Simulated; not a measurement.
Level of theory: DFT PBE, scalar-relativistic, plane waves, PAW. Settings: cutoff 420 eV, Γ-centred meshes spaced at most about 0.3 Å⁻¹, and about 0.25 Å⁻¹ or finer for metals (2π included), Gaussian smearing. Spin is collinear in cells that carry moments; the others ran without spin or lost their moments.

Each guess is relaxed in cell and atoms at zero pressure, on a coarse mesh first where it starts far from rest and then on a converged one. The steps can't lower the symmetry of the start, but it can rise. Energies are static (0 K, no zero-point motion).

Two unrelaxed guesses for ZrCl5:

A.

```yaml
crystal:
  lattice:
    - [6.16144, 0.00000, 0.00000]
    - [-3.08072, 5.33597, 0.00000]
    - [0.00000, 0.00000, 5.64940]
  atoms:
    - { symbol: Zr, position: [0.00000, 0.00000, 0.00000] }
    - { symbol: Cl, position: [0.31303, 0.00000, 0.50000] }
    - { symbol: Cl, position: [0.68697, 0.68697, 0.50000] }
    - { symbol: Cl, position: [0.00000, 0.31303, 0.50000] }
    - { symbol: Cl, position: [0.33333, 0.66667, 0.00000] }
    - { symbol: Cl, position: [0.66667, 0.33333, 0.00000] }
```

B.

```yaml
crystal:
  lattice:
    - [6.33532, 0.00000, 0.00000]
    - [-3.16766, 5.48655, 0.00000]
    - [0.00000, 0.00000, 4.52465]
  atoms:
    - { symbol: Zr, position: [0.33333, 0.66667, 0.00000] }
    - { symbol: Cl, position: [0.13559, 0.86441, 0.00000] }
    - { symbol: Cl, position: [0.13559, 0.27118, 0.00000] }
    - { symbol: Cl, position: [0.72882, 0.86441, 0.00000] }
    - { symbol: Cl, position: [0.00000, 0.00000, 0.50000] }
    - { symbol: Cl, position: [0.33333, 0.66667, 0.50000] }
```

**Question.** Do they relax into the same structure? If not, which is lower?

**Answer.** No. B ends lower, by 195 meV/atom. A: P-62m at 31.0 Å³/atom → P-62m at 31.4 Å³/atom; B: P-6m2 at 26.2 Å³/atom → P-6m2 at 49.5 Å³/atom. Counting Cl atoms around Zr (those within 1.25 times the shortest such distance or 1.15 times the sum of covalent radii, 1.27 where that leaves under three; a plus sign parts nearer from farther groups), the end of A has Zr 6 and the end of B has Zr 3+2. End of A. Conventional cell: a = 8.292 Å, c = 3.162 Å. Zr is surrounded by 6 Cl at 2.49 Å and 2 Zr at 3.16 Å; Cl on a site of symmetry m2m has 2 Zr at 2.49 Å, 4 Cl at 3.16–3.33 Å and 4 Cl at 3.63 Å; around Cl on a site of symmetry -6 lie 2 Cl at 3.16 Å and 6 Cl at 3.63 Å (long against the sum of covalent radii). End of B. Conventional cell: a = 8.167 Å, c = 5.140 Å. Zr has 3 Cl at 2.34 Å and 2 Cl at 2.57 Å; Cl on a site of symmetry mm2 has 1 Zr at 2.34 Å and 4 Cl at 3.47–3.50 Å; around Cl on a site of symmetry -6m2 lie 2 Zr at 2.57 Å; 1 more site not described.

Ends held by symmetry can be saddle points. Neither end is the lowest form computed: that has space group P-43m (No. 215) and lies 3 meV/atom below the better end. No dispersion correction is applied, so the spacing and binding between layers, chains or molecules are poorly described (P-6m2, P-62m), and this can change margins and order among such cells. The magnetic state reached may not be the lowest. Some candidate types were left out of the draw beforehand, so a known form may be missing.
